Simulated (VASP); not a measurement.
## MgSe (strained zincblende): a r²SCAN single-point calculation in VASP

INCAR

```
METAGGA = R2SCAN
IBRION = -1
EDIFF = 1E-7
LCHARG = .FALSE.
ISMEAR = 0
NSW = 0
LASPH = .TRUE.
ALGO = Normal
NBANDS = 11
NELM = 120
ENCUT = 520
ISIF = 2
PREC = Accurate
LREAL = .FALSE.
SIGMA = 0.01
LWAVE = .FALSE.
```

KPOINTS

```
KPOINTS created by Atomic Simulation Environment
0
Gamma
8 8 8
0 0 0
```

KPOINTS_OPT

```
special points
6
Reciprocal
0.0000000000 0.0000000000 0.0000000000 1
-0.5000000000 -0.5000000000 0.0000000000 1
-0.3750000000 -0.3750000000 0.2500000000 1
-0.3750000000 0.0000000000 0.3750000000 1
0.0000000000 0.0000000000 0.5000000000 1
-0.5000000000 -0.2500000000 0.2500000000 1
```

POSCAR

```
Mg Se
 1.0000000000000000
     0.0000000000000000    3.0032769011000000    3.0032769011000000
     3.0032769011000000    0.0000000000000000    3.0032769011000000
     3.0032769011000000    3.0032769011000000    0.0000000000000000
 Mg  Se
   1   1
Cartesian
  0.0000000000000000  0.0000000000000000  0.0000000000000000
  1.5016384505499998  1.5016384505499998  1.5016384505499998
```

VASP ran with the recommended PBE PAW datasets (8 valence electrons in the cell).

Command

```
mpirun -np 1 vasp_std
```

OSZICAR

```
N       E                     dE             d eps       ncg     rms          rms(c)
DAV:   1     0.123986826938E+02    0.12399E+02   -0.33668E+03   638   0.576E+02
DAV:   2    -0.207505703057E+02   -0.33149E+02   -0.32008E+02   774   0.997E+01
DAV:   3    -0.228781322054E+02   -0.21276E+01   -0.21239E+01   782   0.267E+01
DAV:   4    -0.228924033862E+02   -0.14271E-01   -0.14270E-01   736   0.271E+00
DAV:   5    -0.228925306046E+02   -0.12722E-03   -0.12722E-03   786   0.254E-01    0.331E+00
DAV:   6    -0.213699817068E+02    0.15225E+01   -0.10240E+00   668   0.465E+00    0.226E+00
DAV:   7    -0.213783635141E+02   -0.83818E-02   -0.27044E-01   695   0.230E+00    0.110E+00
DAV:   8    -0.213889842779E+02   -0.10621E-01   -0.10988E-02   748   0.715E-01    0.123E-01
DAV:   9    -0.213891128525E+02   -0.12857E-03   -0.10791E-03   748   0.139E-01    0.763E-02
DAV:  10    -0.213892341270E+02   -0.12127E-03   -0.15784E-04   716   0.102E-01    0.343E-02
DAV:  11    -0.213892361336E+02   -0.20066E-05   -0.34533E-06   754   0.125E-02    0.489E-03
DAV:  12    -0.213892359615E+02    0.17210E-06   -0.32832E-07   736   0.319E-03    0.144E-03
DAV:  13    -0.213892360318E+02   -0.70347E-07   -0.83366E-08   731   0.232E-03
   1 F= -.21389236E+02 E0= -.21389236E+02  d E =-.112892E-24
       N       E                     dE             ncg
DAV:   1     0.265111578062E+03   -0.12337E+04      132
DAV:   2     0.912922681670E+02   -0.17382E+03      161
DAV:   3     0.809638197912E+02   -0.10328E+02      167
DAV:   4     0.808930180940E+02   -0.70802E-01      170
DAV:   5     0.808923718770E+02   -0.64622E-03      150
DAV:   6     0.808923606761E+02   -0.11201E-04      175
DAV:   7     0.808923604521E+02   -0.22404E-06      152
DAV:   8     0.808923604475E+02   -0.46133E-08      137
```

From OUTCAR

```
k-points           NKPTS =     29   k-points in BZ     NKDIM =     29   number of bands    NBANDS=     11

   NELECT =       8.0000    total number of electrons

   dimension x,y,z NGX =    32 NGY =   32 NGZ =   32
   dimension x,y,z NGXF=    64 NGYF=   64 NGZF=   64

  energy-cutoff  :      520.00
  volume of cell :       54.18
      direct lattice vectors                 reciprocal lattice vectors
     0.000000000  3.003276901  3.003276901    -0.166484815  0.166484815  0.166484815
     3.003276901  0.000000000  3.003276901     0.166484815 -0.166484815  0.166484815
     3.003276901  3.003276901  0.000000000     0.166484815  0.166484815 -0.166484815

 k-points in reciprocal lattice and weights: KPOINTS created by Atomic Simulation Env
   0.00000000  0.00000000  0.00000000       0.002
   0.12500000  0.00000000  0.00000000       0.016
   0.25000000  0.00000000  0.00000000       0.016
   0.37500000  0.00000000  0.00000000       0.016
   0.50000000  0.00000000  0.00000000       0.008
   0.12500000  0.12500000  0.00000000       0.012
   0.25000000  0.12500000  0.00000000       0.047
   0.37500000  0.12500000  0.00000000       0.047
   ...

 E-fermi :   0.2563

 k-point     1 :       0.0000    0.0000    0.0000
  band No.  band energies     occupation
      1     -11.7188      2.00000
      2       0.1877      2.00000
      3       0.1877      2.00000
      4       0.1877      2.00000
      5       3.3674      0.00000
      6       7.8748      0.00000
      7       7.8748      0.00000
      8       7.8748      0.00000
      9      11.0458      0.00000
     10      11.0458      0.00000
     11      12.5907      0.00000

 k-point     2 :       0.1250    0.0000    0.0000
  band No.  band energies     occupation
      1     -11.6479      2.00000
      2      -0.5232      2.00000
      3       0.1295      2.00000
      4       0.1295      2.00000
      5       4.0623      0.00000
      6       7.7043      0.00000
      7       8.0505      0.00000
      8       8.0505      0.00000
      9      10.5133      0.00000
     10      10.5133      0.00000
     11      12.5314      0.00000

 k-point     3 :       0.2500    0.0000    0.0000
  band No.  band energies     occupation
      1     -11.4666      2.00000
      2      -1.6918      2.00000
      3      -0.0017      2.00000
      4      -0.0017      2.00000
      5       4.8905      0.00000
      6       7.8793      0.00000
      7       8.1255      0.00000
      8       8.1255      0.00000
      9      10.5094      0.00000
     10      10.5094      0.00000
     11      11.6943      0.00000

 k-point     4 :       0.3750    0.0000    0.0000
  band No.  band energies     occupation
      1     -11.2682      2.00000
      2      -2.5835      2.00000
      3      -0.1218      2.00000
      4      -0.1218      2.00000
      5       5.0241      0.00000
      6       7.8199      0.00000
      7       7.8199      0.00000
      8       8.6021      0.00000
      9      11.7164      0.00000
     10      11.7870      0.00000
     11      11.7870      0.00000

 k-point     5 :       0.5000    0.0000    0.0000
  band No.  band energies     occupation
      1     -11.1801      2.00000
      2      -2.9143      2.00000
      3      -0.1687      2.00000
      4      -0.1687      2.00000
      5       4.9866      0.00000
      6       7.6642      0.00000
      7       7.6642      0.00000
      8       8.8559      0.00000
      9      12.4503      0.00000
     10      13.5441      0.00000
     11      13.5441      0.00000

 k-point     6 :       0.1250    0.1250    0.0000
  band No.  band energies     occupation
      1     -11.6243      2.00000
      2      -0.5268      2.00000
      3      -0.0034      2.00000
      4      -0.0034      2.00000
      5       4.3111      0.00000
      6       7.2941      0.00000
      7       8.3221      0.00000
      8       8.3221      0.00000
      9       9.5017      0.00000
     10      11.3035      0.00000
     11      13.5479      0.00000

 k-point     7 :       0.2500    0.1250    0.0000
  band No.  band energies     occupation
      1     -11.4796      2.00000
      2      -1.4013      2.00000
      3      -0.1790      2.00000
      4      -0.1420      2.00000
      5       5.1345      0.00000
      6       7.0525      0.00000
      7       8.1693      0.00000
      8       8.6527      0.00000
      9       9.5439      0.00000
     10      11.4077      0.00000
     11      12.9469      0.00000

 k-point     8 :       0.3750    0.1250    0.0000
  band No.  band energies     occupation
      1     -11.2847      2.00000
      2      -2.2922      2.00000
      3      -0.3567      2.00000
      4      -0.2936      2.00000
      5       5.4778      0.00000
      6       7.1974      0.00000
      7       8.1231      0.00000
      8       8.4467      0.00000
      9      10.7812      0.00000
     10      12.4151      0.00000
     11      12.5533      0.00000

 k-point     9 :       0.5000    0.1250    0.0000
  band No.  band energies     occupation
      1     -11.1561      2.00000
      2      -2.7688      2.00000
      3      -0.5586      2.00000
      4      -0.2926      2.00000
      5       5.5075      0.00000
      6       6.9844      0.00000
      7       8.1169      0.00000
      8       9.1116      0.00000
      9      11.6662      0.00000
     10      13.3286      0.00000
     11      13.4773      0.00000

 k-point    10 :      -0.3750    0.1250    0.0000
  band No.  band energies     occupation
      1     -11.1855      2.00000
      2      -2.6626      2.00000
      3      -0.6357      2.00000
      4      -0.1785      2.00000
      5       5.5852      0.00000
      6       7.0927      0.00000
      7       8.0360      0.00000
      8       8.9676      0.00000
      9      11.4137      0.00000
     10      12.3482      0.00000
     11      13.4893      0.00000

 k-point    11 :      -0.2500    0.1250    0.0000
  band No.  band energies     occupation
      1     -11.3507      2.00000
      2      -2.0251      2.00000
      3      -0.5310      2.00000
      4      -0.0064      2.00000
      5       5.5493      0.00000
      6       7.4550      0.00000
      7       8.0474      0.00000
      8       8.2328      0.00000
      9       9.9031      0.00000
     10      12.0037      0.00000
     11      12.8203      0.00000

 k-point    12 :      -0.1250    0.1250    0.0000
  band No.  band energies     occupation
      1     -11.5399      2.00000
      2      -1.1478      2.00000
      3      -0.2250      2.00000
      4       0.1270      2.00000
      5       4.8417      0.00000
      6       7.4336      0.00000
      7       8.2171      0.00000
      8       8.2496      0.00000
      9       9.6276      0.00000
     10      10.8748      0.00000
     11      13.2815      0.00000

 k-point    13 :       0.2500    0.2500    0.0000
  band No.  band energies     occupation
      1     -11.3832      2.00000
      2      -1.6016      2.00000
      3      -0.4093      2.00000
      4      -0.4093      2.00000
      5       5.2581      0.00000
      6       6.4103      0.00000
      7       8.5012      0.00000
      8       9.4752      0.00000
      9       9.4752      0.00000
     10      12.0714      0.00000
     11      15.1243      0.00000

 k-point    14 :       0.3750    0.2500    0.0000
  band No.  band energies     occupation
      1     -11.2251      2.00000
      2      -2.1341      2.00000
      3      -0.7083      2.00000
      4      -0.5597      2.00000
      5       5.2090      0.00000
      6       6.4600      0.00000
      7       8.4225      0.00000
      8       9.7148      0.00000
      9      10.8292      0.00000
     10      12.9732      0.00000
     11      14.3816      0.00000

 k-point    15 :       0.5000    0.2500    0.0000
  band No.  band energies     occupation
      1     -11.0958      2.00000
      2      -2.4731      2.00000
      3      -1.1564      2.00000
      4      -0.5621      2.00000
      5       5.3164      0.00000
      6       7.0851      0.00000
      7       8.5246      0.00000
      8       9.3458      0.00000
      9      11.5869      0.00000
     10      13.5576      0.00000
     11      14.5183      0.00000

 k-point    16 :      -0.3750    0.2500    0.0000
  band No.  band energies     occupation
      1     -11.0810      2.00000
      2      -2.4559      2.00000
      3      -1.4461      2.00000
      4      -0.4163      2.00000
      5       5.6955      0.00000
      6       7.2821      0.00000
      7       8.9854      0.00000
      8       8.9948      0.00000
      9      11.1339      0.00000
     10      11.4508      0.00000
     11      14.5295      0.00000

 ...

  Total       -0.5380128     -0.5380128     -0.5380128      0.0000000      0.0000000     -0.0000000
  in kB      -15.9106172    -15.9106172    -15.9106172      0.0000000      0.0000000     -0.0000000
  external PRESSURE =     -15.9106172 kB  Pullay stress =       0.0000000 kB

 POSITION                                       TOTAL-FORCE (eV/Angst)
 -----------------------------------------------------------------------------------
      0.00000      0.00000      0.00000         0.000000      0.000000      0.000000
      1.50164      1.50164      1.50164        -0.000000     -0.000000     -0.000000
 -----------------------------------------------------------------------------------
    total drift:                                0.000001      0.000001      0.000001

  FREE ENERGIE OF THE ION-ELECTRON SYSTEM (eV)
  ---------------------------------------------------
  free  energy   TOTEN  =       -21.3892360318 eV

  energy  without entropy=      -21.3892360318  energy(sigma->0) =      -21.38923603
```

```json
{
 "gap between bands v and c": "3.18 eV",
 "least direct gap": "3.18 eV",
 "pressure": "-1.6 GPa"
}
```

Band v is the last that the valence electrons fill when counted band by band, and c is the next.

The run took about 41 s on one core of a shared host (Intel Xeon Platinum 8488C) and held 0.19 GiB at most.
